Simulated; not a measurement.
# Two states of Ba2Cr2S3

```xyz
7
Lattice="4.2511 0.0006 -0.0025 0.0007 4.7932 -0.0019 -0.0055 -0.0038 9.4061" Properties=species:S:1:pos:R:3 pbc="T T T"
Ba    0.9963    3.5491    2.9806
Ba    3.1127    1.0442    6.2934
Cr    3.2342    1.2085    0.8288
Cr    1.0500    3.5242    8.1935
S     3.4022    3.7392    0.5709
S     3.0443    1.2090    3.2488
S     1.1020    3.3029    6.3240
```

Method: r2SCAN; PAW, plane waves to 500 eV, 4×4×2 (shifted by 0, 0.5, 0 steps) mesh, fermi-dirac occupations (width 0.1 eV), atoms fixed. The cell carries a charge of +1 e on a uniform background.

State A: Cr3 up, Cr4 down (collinear spin). State B: Cr3 up, Cr4 up (collinear spin).

Q: Compare the two self-consistent states.

A: State A is lower by 16.3 meV an atom at zero smearing; in free energy at this smearing B lies +17.2 meV an atom from A.

| state | free energy (meV/atom) | largest moment in a small sphere (μB) | net moment (μB/cell) | gap on mesh (eV) | pressure (GPa) | largest force (eV/Å) |
| --- | --- | --- | --- | --- | --- | --- |
| A | 0.0 | 3.37 | 0.05 | metal | n/a | 9.68 |
| B | 17.2 | 3.44 | 8.99 | 0.03 (under the smearing) | n/a | 9.75 |

Origin: a cell with a point defect, so it need not be a known compound. Caveats: semilocal functionals often miss the gap of such magnets; the k mesh is coarse if the cell is a metal; atoms or cell far from equilibrium; charged cell with a uniform background.

Run times: of two timed runs behind this (inputs of 7 atoms), the shorter took 36 s of wall time and the longer 41 s, on one thread (processor not recorded). The program was a development build.
